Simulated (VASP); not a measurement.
# Si12Ni2H (an interface model) in VASP: further runs

The runs below take Si12Ni2H (an interface model) through work function, with PBE, PBE+D3(BJ).

All numbers are computed with VASP 6.6.1; they aren't measurements. Logs are shortened: lines on timing, memory, paths and dates and some standing lists are left out, and cuts for length are marked.

### 1 Starting point

The cell holds a interface, 15 atoms: a = 3.867 Å, b = 3.867 Å, c = 30.625 Å, α = 90.00°, β = 90.00°, γ = 120.00°.

The cell was built by a generator and needn't be a form met in nature.

### 2 Work function, PBE

INCAR reads:

```
ALGO = Normal ; DIPOL = 0.5 0.5 0.524
EDIFF = 1E-6 ; ENCUT = 520
GGA = PE ; IDIPOL = 3
ISIF = 2 ; ISMEAR = 1
KPAR = 4 ; LASPH = True
LCHARG = True ; LDIPOL = True
LREAL = False ; LVACPOTAV = True
LVHAR = True ; LWAVE = False
NELM = 120 ; PREC = Accurate
SIGMA = 0.1
```

KPOINTS reads:

```
k-points
0
Gamma
  10 10 1
```

POSCAR reads:

```
Si12Ni2H                                
1.0
    3.8668983000      0.0000000000      0.0000000000
   -1.9334491000      3.3488322000      0.0000000000
    0.0000000000      0.0000000000     30.6252887400
  Si              Ni              H             
    12     2     1
Direct
     0.0000000000000000    1.0000000000000000    0.2455131406694269
     0.6666669999999968    0.3333330000000032    0.2703659115307573
     0.6666669999999968    0.3333330000000032    0.3475174884459040
     0.3333330000000032    0.6666669999999968    0.3731412003215626
     0.3333330000000032    0.6666669999999968    0.4503467659076793
     0.0000000000000000    0.0000000000000000    0.4759275234675234
     0.0000000000000000    0.0000000000000000    0.5532690995469000
     0.6666669999999968    0.3333330000000032    0.5785491025012949
     0.6666669999999968    0.3333330000000032    0.6554895849893373
     0.0000000000000000    0.0000000000000000    0.7003706429932611
     0.3333340000000007    0.6666659999999993    0.7564083968943685
     0.6666669999999968    0.3333330000000032    0.8011469572597838
     0.3333340000000007    0.6666659999999993    0.6808622867550829
     1.0000000000000000    0.0000000000000000    0.7776388866660061
     0.0000000000000000    0.0000000000000000    0.1963823420511047
```

Potentials or basis: VASP PAW PBE potentials, release 64 (Si, Ni, H).

Run with:

```
$ cat potpaw_PBE.64/Si/POTCAR potpaw_PBE.64/Ni/POTCAR potpaw_PBE.64/H/POTCAR > POTCAR
$ mpirun -np 4 vasp_std > vasp.out
```

OUTCAR:

```text
EDIFF = 1E-6
   ENCUT = 520
   GGA = PE
   ISIF = 2
   ISMEAR = 1
   LASPH = True
   LREAL = False
   NELM = 120
   PREC = Accurate

 ion  position               nearest neighbor table
   1  0.000  0.000  0.246-  15 1.50   2 2.36   2 2.36   2 2.36
   2  0.667  0.333  0.270-   1 2.36   1 2.36   1 2.36   3 2.36
   3  0.667  0.333  0.348-   2 2.36   4 2.37   4 2.37   4 2.37
   4  0.333  0.667  0.373-   5 2.36   3 2.37   3 2.37   3 2.37
   5  0.333  0.667  0.450-   4 2.36   6 2.37   6 2.37   6 2.37
   6  0.000  0.000  0.476-   5 2.37   5 2.37   5 2.37   7 2.37
   7  0.000  0.000  0.553-   8 2.36   8 2.36   8 2.36   6 2.37
   8  0.667  0.333  0.579-   9 2.36   7 2.36   7 2.36   7 2.36
   9  0.667  0.333  0.655-   8 2.36  13 2.36  13 2.36  13 2.36  10 2.62  10 2.62  10 2.62
  10  0.000  0.000  0.700-  13 2.31  13 2.31  13 2.31  14 2.37   9 2.62   9 2.62   9 2.62  11 2.82
                            11 2.82  11 2.82
  11  0.333  0.667  0.756-  13 2.31  14 2.33  14 2.33  14 2.33  12 2.62  12 2.62  12 2.62  10 2.82
                            10 2.82  10 2.82
  12  0.667  0.333  0.801-  14 2.35  14 2.35  14 2.35  11 2.62  11 2.62  11 2.62
  13  0.333  0.667  0.681-  10 2.31  10 2.31  10 2.31  11 2.31   9 2.36   9 2.36   9 2.36
  14  0.000  0.000  0.778-  11 2.33  11 2.33  11 2.33  12 2.35  12 2.35  12 2.35  10 2.37
  15  0.000  0.000  0.196-   1 1.50

  LATTYP: Found a hexagonal cell.
 ALAT       =     3.8668983000
 C/A-ratio  =     7.9198588543

  Lattice vectors:

 A1 = (   3.8668983000,   0.0000000000,   0.0000000000)
 A2 = (  -1.9334491000,   3.3488322000,   0.0000000000)
 A3 = (   0.0000000000,   0.0000000000,  30.6252887400)

Analysis of symmetry for initial positions (statically):
=====================================================================
 Subroutine PRICEL returns:
 Original cell was already a primitive cell.

 Routine SETGRP: Setting up the symmetry group for a
 hexagonal supercell.

 Subroutine GETGRP returns: Found  6 space group operations
 (whereof  6 operations were pure point group operations)
 out of a pool of 24 trial point group operations.

The static configuration has the point symmetry C_3v.

Analysis of symmetry for dynamics (positions and initial velocities):
=====================================================================
 Subroutine PRICEL returns:
 Original cell was already a primitive cell.

 Routine SETGRP: Setting up the symmetry group for a
 hexagonal supercell.

 Subroutine GETGRP returns: Found  6 space group operations
 (whereof  6 operations were pure point group operations)
 out of a pool of 24 trial point group operations.

The dynamic configuration has the point symmetry C_3v.

 Subroutine INISYM returns: Found  6 space group operations
 (whereof  6 operations are pure point group operations),
 and found     1 'primitive' translations

----------------------------------------------------------------------------------------

                                     Primitive cell

  volume of cell :     396.5850

  direct lattice vectors                    reciprocal lattice vectors
     3.866898300  0.000000000  0.000000000     0.258605198  0.149305775  0.000000000
    -1.933449100  3.348832200  0.000000000     0.000000000  0.298611558  0.000000000
     0.000000000  0.000000000 30.625288740     0.000000000  0.000000000  0.032652753

  length of vectors
     3.866898300  3.866898308 30.625288740     0.298611558  0.298611558  0.032652753

  position of ions in fractional coordinates (direct lattice)
     0.000000000  0.000000000  0.245513141
     0.666667000  0.333333000  0.270365912
     0.666667000  0.333333000  0.347517488
     0.333333000  0.666667000  0.373141200
     0.333333000  0.666667000  0.450346766
     0.000000000  0.000000000  0.475927523
     0.000000000  0.000000000  0.553269100
     0.666667000  0.333333000  0.578549103
     0.666667000  0.333333000  0.655489585
     0.000000000  0.000000000  0.700370643
     0.333334000  0.666666000  0.756408397
     0.666667000  0.333333000  0.801146957
     0.333334000  0.666666000  0.680862287
     0.000000000  0.000000000  0.777638887
     0.000000000  0.000000000  0.196382342

  ion indices of the primitive-cell ions
   primitive index   ion index
[... 43 lines left out ...]
            Coordinates               Weight
  0.000000  0.000000  0.000000      1.000000
  0.100000 -0.000000  0.000000      6.000000
  0.200000 -0.000000  0.000000      6.000000
  0.300000  0.000000  0.000000      6.000000
  0.400000  0.000000  0.000000      6.000000
  0.500000  0.000000  0.000000      3.000000
  0.100000  0.100000  0.000000      6.000000
  0.200000  0.100000  0.000000     12.000000
  0.300000  0.100000  0.000000     12.000000
  0.400000  0.100000  0.000000     12.000000
  0.200000  0.200000  0.000000      6.000000
  0.300000  0.200000  0.000000     12.000000
  0.400000  0.200000  0.000000      6.000000
  0.300000  0.300000  0.000000      6.000000
   k-points           NKPTS =     14   k-points in BZ     NKDIM =     14   number of bands    NBANDS=     42
   number of dos      NEDOS =    301   number of ions     NIONS =     15
   total plane-waves  NPLWV = 216000
   dimension x,y,z NGX =    30 NGY =   30 NGZ =  240
   dimension x,y,z NGXF=    60 NGYF=   60 NGZF=  480
   ions per type =              12   2   1
   NGX,Y,Z   is equivalent  to a cutoff of  12.90, 12.90, 13.03 a.u.
   NGXF,Y,Z  is equivalent  to a cutoff of  25.80, 25.80, 26.06 a.u.
 SYSTEM =  unknown system
   PREC   = accura    normal or accurate (medium, high low for compatibility)
   ISTART =      0    job   : 0-new  1-cont  2-samecut
   ICHARG =      2    charge: 1-file 2-atom 10-const
   ISPIN  =      1    spin polarized calculation?
   LNONCOLLINEAR =      F non collinear calculations
   LSORBIT =      F    spin-orbit coupling
   LASPH  =      T    aspherical Exc in radial PAW
   ENCUT  =  520.0 eV  38.22 Ry    6.18 a.u.   7.19  7.19 56.94*2*pi/ulx,y,z
   NELM   =    120;   NELMIN=  2; NELMDL= -5     # of ELM steps
   EDIFF  = 0.1E-05   stopping-criterion for ELM
   LREAL  =      F    real-space projection
   EDIFFG = 0.1E-04   stopping-criterion for IOM
   NSW    =      0    number of steps for IOM
   IBRION =     -1    ionic relax: 0-MD 1-quasi-New 2-CG
   NFREE  =      0    steps in history (QN), initial steepest desc. (CG)
   ISIF   =      2    stress and relaxation
   ISYM   =      2    0-nonsym 1-usesym 2-fastsym
   POTIM  = 0.5000    time-step for ionic-motion
   TEBEG  =    0.0;   TEEND  =   0.0 temperature during run
   PSTRESS=    0.0 pullay stress
   NELECT =      69.0000    total number of electrons
   NUPDOWN=      -1.0000    fix difference up-down
   EMIN   =  10.00;   EMAX   =-10.00  energy-range for DOS
   EFERMI =   0.00;   METHOD = LEGACY
   ISMEAR =     1;   SIGMA  =   0.10  broadening in eV -4-tet -1-fermi 0-gaus
   EFERMI_NEDOS =   21; number of points for ismear=-14 and -15
   IALGO  =     38    algorithm
   IMIX   =      4    mixing-type and parameters
     AMIX     =   0.40;   BMIX     =  1.00
     AMIX_MAG =   1.60;   BMIX_MAG =  1.00
  volume/ion in A,a.u.               =      26.44       178.42
  Fermi-wavevector in a.u.,A,eV,Ry     =   0.913929  1.727075 11.364485  0.835266
  Thomas-Fermi vector in A             =   2.038497
   LORBIT       =      0    0 simple, 1 ext, 2 COOP (PROOUT), +10 PAW based schemes
   GGA     = PE    functional components
   LHFCALC =     F    Hartree Fock is set to
   AEXX    =    0.0000 exact exchange contribution
   IVDW    =     0    specifies the selected vdW correction
   LEPSILON=     F    determine dielectric tensor
   LRPA    =     F    only Hartree local field effects (RPA)
 non-spin polarized calculation
 Methfessel and Paxton  Order N= 1 SIGMA  =   0.10
  energy-cutoff  :      520.00
  volume of cell :      396.59
 maximum number of plane-waves:     10729
 NGX is ok and might be reduce to    30
   NGX = 15   NGY = 15   NGZ =113

 dipolmoment           0.000000      0.000000     -0.496494 electrons x Angstroem

 number of electron      69.0000004 magnetization

 dipolmoment           0.000000      0.000000      0.030522 electrons x Angstroem

 Free energy of the ion-electron system (eV)
  ---------------------------------------------------
  ext. energy  EPLUGINS =         0.00000000
  ---------------------------------------------------
  free energy    TOTEN  =       -80.22979946 eV

  energy without entropy =      -80.22978721  energy(sigma->0) =      -80.22979538

 E-fermi :   2.7018     XC(G=0):  -6.8507

 val. band max:        2.6300264922   @ k =   0.1000   0.1000   0.0000
 cond. band min:       2.7386239185   @ k =   0.2000   0.1000   0.0000
 fundamental gap:      0.1085974263
 Fermi energy:         2.7018177255

 k-point     1 :       0.0000    0.0000    0.0000
  band No.  band energies     occupation
      1      -9.9937      2.00000
      2      -9.3258      2.00000
      3      -8.9472      2.00000
      4      -8.4812      2.00000
      5      -8.0544      2.00000
      6      -7.5006      2.00000
[... 619 lines left out ...]
     41       5.4055      0.00000
     42       5.7548      0.00000

------------------------ aborting loop because EDIFF is reached ----------------------------------------

  FORCE on cell =-STRESS in cart. coord.  units (eV):
  Direction    XX          YY          ZZ          XY          YZ          ZX
  --------------------------------------------------------------------------------------
  -------------------------------------------------------------------------------------
  Total       -1.3545216     -1.3545217      0.4231001     -0.0000000      0.0000000     -0.0000000
  in kB       -5.4721778     -5.4721780      1.7092964     -0.0000001      0.0000000     -0.0000000
  external PRESSURE =      -3.0783531 kB  Pullay stress =       0.0000000 kB

 VOLUME and BASIS-vectors are now :
 -----------------------------------------------------------------------------
  energy-cutoff  :      520.00
  volume of cell :      396.59
      direct lattice vectors                 reciprocal lattice vectors
     3.866898300  0.000000000  0.000000000     0.258605198  0.149305775  0.000000000
    -1.933449100  3.348832200  0.000000000     0.000000000  0.298611558  0.000000000
     0.000000000  0.000000000 30.625288740     0.000000000  0.000000000  0.032652753

 POSITION                                       TOTAL-FORCE (eV/Angst)
 -----------------------------------------------------------------------------------
      0.00000      0.00000      7.51891         0.000000     -0.000000     -0.009588
      1.93345      1.11628      8.28003         0.000000     -0.000000     -0.016436
      1.93345      1.11628     10.64282         0.000000     -0.000000     -0.018544
     -0.00000      2.23256     11.42756         0.000000      0.000000      0.001702
     -0.00000      2.23256     13.79200        -0.000000     -0.000000     -0.005445
      0.00000      0.00000     14.57542         0.000000     -0.000000      0.003635
      0.00000      0.00000     16.94403         0.000000     -0.000000      0.012770
      1.93345      1.11628     17.71823         0.000000     -0.000000      0.006992
      1.93345      1.11628     20.07456         0.000000     -0.000000      0.000053
      0.00000      0.00000     21.44905         0.000000     -0.000000     -0.000505
      0.00000      2.23255     23.16523         0.000000     -0.000000      0.001119
      1.93345      1.11628     24.53536        -0.000000     -0.000000      0.008597
      0.00000      2.23255     20.85160        -0.000000      0.000000      0.003650
      0.00000      0.00000     23.81542        -0.000000     -0.000000      0.005403
      0.00000      0.00000      6.01427         0.000000     -0.000000      0.006598
 -----------------------------------------------------------------------------------
    total drift:                               -0.000296      0.000171      0.000857

  FREE ENERGIE OF THE ION-ELECTRON SYSTEM (eV)
  ---------------------------------------------------
  free  energy   TOTEN  =       -80.2297994575 eV

  energy  without entropy=      -80.2297872132  energy(sigma->0) =      -80.22979538

 vacuum level on the upper side and lower side of the slab         7.452         7.026
```

It took 4 min on 4 MPI ranks of Intel Xeon Platinum 8488C (Sapphire Rapids), shared host; peak memory 0.58 GiB.

Results:

```yaml
Free_energy: -80.2298 eV
Largest_force: 0.019 eV/Å
Band_gap_on_the_k_mesh: none (metal or under the smearing width)
Work_function_of_the_upper_face: 4.75 eV
Work_function_of_the_lower_face: 4.32 eV
```

Forces in eV/Å, atoms in the order of the input:
```
Si   0.000  0.000 -0.010
Si   0.000  0.000 -0.016
Si   0.000  0.000 -0.019
Si   0.000  0.000  0.002
Si   0.000  0.000 -0.005
Si   0.000  0.000  0.004
Si   0.000  0.000  0.013
Si   0.000  0.000  0.007
Si   0.000  0.000  0.000
Si   0.000  0.000 -0.001
Si   0.000  0.000  0.001
Si   0.000  0.000  0.009
Ni   0.000  0.000  0.004
Ni   0.000  0.000  0.005
H    0.000  0.000  0.007
```

(Part 1 of 3 ends here.)
